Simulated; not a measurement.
Put SbPd in Fm-3m (No. 225): Sb on 4b; Pd on 4a.

The calculation used DFT PBE, scalar-relativistic, plane waves, PAW. Cutoff 420 eV, Γ-centred mesh, Gaussian smearing, no spin polarisation.

The zero of energy is the elements' standard structures at the same level; no fitted shifts are applied.

Question: Predict the relaxed structure.

Answer:

Space group Fm-3m (No. 225). a = 5.553 Å, b = 5.553 Å, c = 5.553 Å, α = 90.00°, β = 90.00°, γ = 90.00°
| atom | site | symmetry | x | y | z |
| --- | --- | --- | --- | --- | --- |
| Sb | 4b | m-3m | 0.5000 | 0.0000 | 0.0000 |
| Pd | 4a | m-3m | 0.0000 | 0.0000 | 0.0000 |

It has the rock salt type. Around Sb lie 6 Pd at 2.78 Å; Pd has 6 Sb at 2.78 Å.

Question: Where does its energy lie, and is it a metal?

Answer: The formation energy is −0.24 eV/atom. The gap on the 18×18×18 mesh of the 2-atom cell is 0 eV (a metal). A negative formation energy is needed for stability but isn't enough: competing phases decide.

The last run used Gaussian smearing of 0.10 eV. Spin–orbit coupling, which can matter for Sb, is left out. Symmetry constrained the relaxation, so the result can be a saddle point.

Wall time of the runs with 2 atoms in the input, where recorded: PBE single point, 1.4 s; PBE cell relaxation (2 runs), 6.1 to 59 s each. They ran on one thread of Intel Xeon Platinum 8259CL (Skylake/Cascade Lake). The times give a sense of scale, and aren't a controlled comparison. The hosts were shared, and the program was a development build.
